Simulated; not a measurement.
**Two states of FeCuSO**

```
Cu S Fe O
1.0
     3.87799    0.00179    0.00094
     0.00179    3.88292   -0.00485
     0.00213   -0.01098    8.77730
Cu S Fe O
2 2 2 2
Cartesian
  2.9330 0.9755 4.3498
  1.0083 2.8385 4.4164
  1.0006 0.9691 3.0069
  2.9076 2.9084 5.7271
  1.0125 2.8904 0.0115
  2.8799 0.9084 8.7489
  0.9947 0.9287 8.1087
  2.9078 2.8881 0.6793
```

Single point with PBE, with U_eff = 1.44 eV on Cu d, U_eff = 1.82 eV on Fe d (all-electron-ortho-atomic projectors). Cutoff 420 eV, PAW datasets, 5×5×2 (shifted by 0.5, 0.5, 0 steps) k mesh, fermi-dirac filling (width 0.1 eV).

State A: Fe5 up, Fe6 down (collinear spin). State B: Fe5 up, Fe6 up, O7 up, O8 up (collinear spin).

**Question.** Which state is lower, and how do they differ?

**Answer.** State A is lower by 16.0 meV an atom at zero smearing.

```
state  free energy (meV/atom)  largest moment in a small sphere (μB)  net moment (μB/cell)  gap on mesh (eV)  pressure (GPa)  largest force (eV/Å)
    A                     0.0                                   3.29                  0.00             metal            -3.9                  0.91
    B                    15.6                                   3.45                  8.58             metal            -4.2                  0.85
```

Origin: a strained cell with displaced atoms, so it need not be a known compound. Caveats: another magnetic order, which this cell may not hold, can open a gap; the k mesh is coarse if the cell is a metal.

Cost: of two timed runs behind this (inputs of 8 atoms), the shorter took 1.8 min of wall time and the longer 1.9 min, on one thread (processor not recorded). The program was a development build.
